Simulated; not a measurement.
LuBi₂ClO₄: settings compared

Input:

```yaml
crystal:
  lattice:
    - [3.82017218, 0.00707543, 0.00058574]
    - [0.00707543, 3.82572091, -0.00321466]
    - [0.00135651, -0.00744646, 8.84609752]
  atoms:
    - { symbol: Cl, position: [0.005514, 0.037504, 0.511679] }
    - { symbol: Lu, position: [0.018057, 0.970133, 0.002478] }
    - { symbol: O, position: [0.52088, 0.048937, 0.850186] }
    - { symbol: O, position: [0.035259, 0.49399, 0.862531] }
    - { symbol: O, position: [0.554743, 0.937623, 0.164784] }
    - { symbol: O, position: [0.009402, 0.526812, 0.171266] }
    - { symbol: Bi, position: [0.52354, 0.425105, 0.731653] }
    - { symbol: Bi, position: [0.479362, 0.616667, 0.283853] }
kpoints:
  mp_grid: { grid: [5, 5, 2], shift: [0.5, 0.5, 0.5] }
magnetization:
  spin_polarized: false
scf:
  occupations: { method: fermi_dirac }
hamiltonian:
  pseudopotentials: { kind: paw }
  xc: r2scan
basis:
  ecutwfc: 500
output:
  forces: true
  stress: true
  eigenvalues: true
```

The command:

```bash
dft run input.yaml --threads 1 --pin off --max-ram 2560MiB --backend cpu --events-out ev --progress --plain --runs-dir out
```

Origin of the cell: a known structure type with other elements, at an estimated volume, so it need not be a known compound.

The smearing width isn't typed, so it takes its default of 0.1 eV.

Output of this run (shortened):

```
Pseudopotentials: kind: paw
Pseudopotential: Cl, paw, valence charge 7, recommended cutoff 500 eV (meta_gga), Cl.paw
Pseudopotential: Lu, paw, valence charge 25, recommended cutoff 500 eV (meta_gga), Lu.paw
Pseudopotential: O, paw, valence charge 6, recommended cutoff 500 eV (meta_gga), O.paw
Pseudopotential: Bi, paw, valence charge 15, recommended cutoff 500 eV (meta_gga), Bi.paw
Functional definition: r2SCAN
  exchange = r2scan_x(k0 = k0, k1 = k1, a1 = a1)
  correlation = r2scan_c
Crystal: 8 atoms, lattice volume = 129.284 Å³
Basis set: ecut = 500 eV, 3247 PW (Γ), exchange–correlation on 120×120×288 points (64 copies of the dense FFT grid, shifted against one another)
Bands: 52, of which v1, the nominal top of the filled ones, is band 43 counted from 1 (42 counted from 0)
[… 15 lines left out …]
Initial density: superposition of atomic densities (neutral atoms: chi_scale 0, normalization atom), corrected by the library's trained network
Functional: x = r2scan, c = r2scan; τ floored in thin density (d = 2e-4 eV/Å³)
SCF iter   1: F=—  HF=-42925.559732 eV  Δρ=8.16e-3  dr2=6.78e-2  dr2_τ=4.66e-1  defer=1
SCF iter   2: F=—  HF=-42925.721944 eV  Δρ=5.19e-3  dr2=2.26e-2  dr2_τ=3.84e-3  defer=42
SCF iter   3: F=—  HF=-42925.713456 eV  Δρ=3.31e-3  dr2=8.17e-3  dr2_τ=6.97e-4  defer=17
SCF iter   4: F=—  HF=-42925.713246 eV  Δρ=1.01e-3  dr2=1.16e-3  dr2_τ=9.51e-5  defer=17
SCF iter   5: F=—  HF=-42925.713210 eV  Δρ=2.24e-4  dr2=6.86e-5  dr2_τ=6.64e-6  defer=4
SCF iter   6: F=—  HF=-42925.713218 eV  Δρ=1.04e-4  dr2=1.43e-5  dr2_τ=1.37e-6  defer=4
SCF iter   7: F=—  HF=-42925.713220 eV  Δρ=4.28e-5  dr2=2.15e-6  dr2_τ=2.63e-7  defer=4
SCF iter   8: F=—  HF=-42925.713219 eV  Δρ=1.20e-5  dr2=1.69e-7  dr2_τ=1.63e-8  defer=4
SCF iter   9: F=-42925.713220 eV  HF=-42925.713220 eV  Δρ=2.73e-6  dr2=9.60e-9  dr2_τ=7.65e-10
SCF 1 converged in 9 iterations: F = -42925.713220 eV  dr2 = 9.60e-9
SCF converged after 9 iterations
Free energy (F): -42925.713220 eV
Harris-Foulkes:  -42925.713220 eV  (|F-HF|=1.91e-9)
Internal energy: -42925.713219 eV  (E = F + TS)
E sigma→0 (E₀):  -42925.713219 eV
Entropy (-TS):   -0.000000 eV (-0.000 meV/atom)
Fermi energy:    11.369871 eV
--- Per-component energies (eV) ---
  E_band       = -217.806186
  E_kinetic    = 1909.036852
  E_local      = -14523.581400  (includes V_loc(G=0)·N_el)
  E_nonlocal   = 1928.101224
  E_hartree    = 5973.391216
  E_xc         = -900.791692
  E_vxc        = -1170.682731  (∫ρ·V_xc dr)
  E_paw        = -30073.684203  (= ΣΔE_a)
  E_vpaw       = -378.658249  (= ΣTr[D̂ρ^β])
  E_aug_tail   = 0.003700  (compensation charges beyond the density's cutoff)
  E_vtau       = 71.192112  (kinetic-family band-sum trace: ∫τ·v_τ [+ j·A + Jᵃ·Aᵃ] dr)
  E_ewald      = -7240.353362
  E_core_change = 2.164447  (= ΣΔE_core)
  E_smearing   = -0.000000  (= −TS)
  Σ components = -42925.713220   (vs F -42925.713220, Δ=0.00e0)
--- Forces (eV/Å), atoms counted from 1 ---
  atom   1  Cl     0.096486    -0.094473     0.254270
[… 2 lines left out …]
  atom   4  O     -0.544264     0.543258     0.094812
  atom   5  O      1.663413    16.245260   -13.743453
  atom   6  O      0.349975    -1.460221    -1.232728
  atom   7  Bi     0.162366     7.573957    -6.083717
  atom   8  Bi    -2.038375   -15.275739    14.359836
  max |Σ_I F_I| component: 2.16e-5 eV/Å
--- Stress (GPa, compression-positive) ---
        8.056826       3.043952      -3.479636
        3.043946      40.937843     -30.999336
       -3.479632     -30.999333      25.980567
  P = ⅓ Tr σ = 24.9917 GPa (249.917 kbar)
```

The same input was run again with these changes:

1. `crystal.symmetry` default → { detect: false }
2. `kpoints.mp_grid.grid` [5, 5, 2] → [6, 6, 2]
3. `scf.eigensolver.kind` default → davidson; `basis.precision` default → f64; typed moments: none
4. `basis.ecutwfc` 500 → "29.4 Ry"; `hamiltonian.xc` r2scan → pbe

| run | end | SCF iterations | P (GPa) | max force component (eV/Å) | moment (μB) | ΔE(σ→0) (meV/atom) |
| --- | --- | --- | --- | --- | --- | --- |
| base | converged | 9 | 24.99 | 16.245 | – | 0 |
| 1 | converged | 9 | 24.99 | 16.245 | – | 0.00 |
| 2 | converged | 9 | 24.99 | 16.245 | – | 0.05 |
| 3 | converged | 9 | 24.99 | 16.245 | – | 0.00 |
| 4 | converged | 8 | 28.52 | 16.471 | – | – |

Energies are compared only where functional, datasets, charge and starting cell are the same.

Caveats of the base run: no spin-orbit coupling, though heavy elements are present; the given cell is far from equilibrium, with atoms too close or a volume far off.

Run 4: the cutoff lies below the datasets' advice.

The base run took 55 s on 1 thread of Arm Neoverse V1, with other jobs on the host, peak memory 0.68 GiB, from the program's own first density.
